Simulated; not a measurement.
Si started on a Sn site and Si started on a Sn site, 7.95 Å apart on the ideal sites in chalcopyrite ZnSnP2, 64 atoms, charge 0

All numbers come from an electronic-structure code (PAW, plane waves, no spin–orbit coupling) at the single k point (¼, ¼, ¼) without its symmetry partners. The atoms were relaxed with PBEsol in a fixed cell; other functionals are single points on those atoms unless said otherwise. The valence top and gap of the host come from its small cell on a dense mesh, with the band extrema sought between the mesh points, lined up by the mean potential, PBEsol gap 0.80 eV, HSE06 gap 1.72 eV.

Cell: a = 11.244 Å, b = 11.244 Å, c = 11.281 Å, α = 90.00°, β = 90.00°, γ = 90.00°.

Nearest atoms after relaxation, from the placed atom (for vacancies from the middle of the vacant sites): P at 2.30 Å, P at 2.31 Å, P at 2.31 Å, P at 2.31 Å.

Chemical potentials μ are those of reference phases of the elements at zero temperature by the same functional (the usual solids, diamond for C, grey Sn, and the molecules H2, N2, O2, F2, Cl2, Br2 and S8).

```csv
functional,E(defect) − E(host) − Σ nμ + q·E_VBM (eV),monopole (eV),alignment (eV),formation energy at E_F = VBM (eV),moment (μB),"wall time, shared host"
PBEsol,-0.39,0.00,0.00,-0.39,0 (no spin),8.8 s on NVIDIA H100 (relaxation)
```

(1) Estimate the formation energy and moment that HSE06 gives on these atoms.

HSE06 one-electron levels near the gap (the ten most localised at most), from the host's valence top:

```tsv
level (eV)	spin	filling	atoms sharing it	element of the atom with most weight
-0.29	both	2.00	48.1	spread
-0.26	both	2.00	49.3	spread
```

All elements are taken at their own reference at once; growth conditions shift these energies, within the limits that competing phases set.

One k point and a cell of this size can leave errors of several tenths of an eV in such numbers.

Answers

(1) -0.65 eV at E_F = VBM, moment 0 (no spin).
